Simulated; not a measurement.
# Phases of BAs at 0.13 GPa

Structure types of BAs are relaxed in primitive cells with their symmetry kept at 0.13 GPa, on PAW files; LAPW relaxes the small cells further and takes the PAW cell for the others (marked *). The enthalpy is E + pV at zero temperature, without zero-point motion. Only the types listed were tried, and differences under about 5 meV/atom are mesh noise. The real phase may be another.

Computed with an electronic-structure code; functional PBE, scalar-relativistic. Settings: Fermi–Dirac smearing of 0.1 eV, no spin polarisation. Methods: LAPW: all electrons, basis error target 0.5 meV/atom; PAW: frozen-core files, cutoff 420 eV.

k meshes: rocksalt 15×15×15, CsCl 14×14×14, zincblende 14×14×14, wurtzite 11×11×6, NiAs 12×12×7.

Q: Order the types by LAPW enthalpy, lowest first.
A. CsCl
B. rocksalt
C. zincblende
D. NiAs
E. wurtzite

A: C (0 meV/atom), E (9 meV/atom), B (898 meV/atom), D (1005 meV/atom), A (1544 meV/atom).

```tsv
start type	ends as	a, b, c (Å)	V (Å³/atom)	H − H(lowest), LAPW (meV/atom)	same, PAW
rocksalt	rocksalt, Fm-3m	4.614, 4.614, 4.614	12.28	897.6	896.2
CsCl	CsCl, Pm-3m	2.938, 2.938, 2.938	12.68	1544.2	1542.6
zincblende	zincblende, F-43m	4.808, 4.808, 4.808	13.89	0.0	0.0
wurtzite*	wurtzite, P6_3mc	3.383, 3.383, 5.599	13.87	9.4	9.4
NiAs*	NiAs, P6_3/mmc	3.257, 3.257, 5.453	12.52	1005.1	1003.7
```

Cost: 10 timed runs behind this (inputs of 2 to 4 atoms) took 5.1 to 75 s of wall time each (median 27 s), on one thread of Arm Neoverse V2. Launch command: `dft run input.yaml --threads 1 --pin off --max-ram 3584MiB --backend cpu --events-out ev --progress --plain --runs-dir out`. The hosts were shared, and the program was a development build.
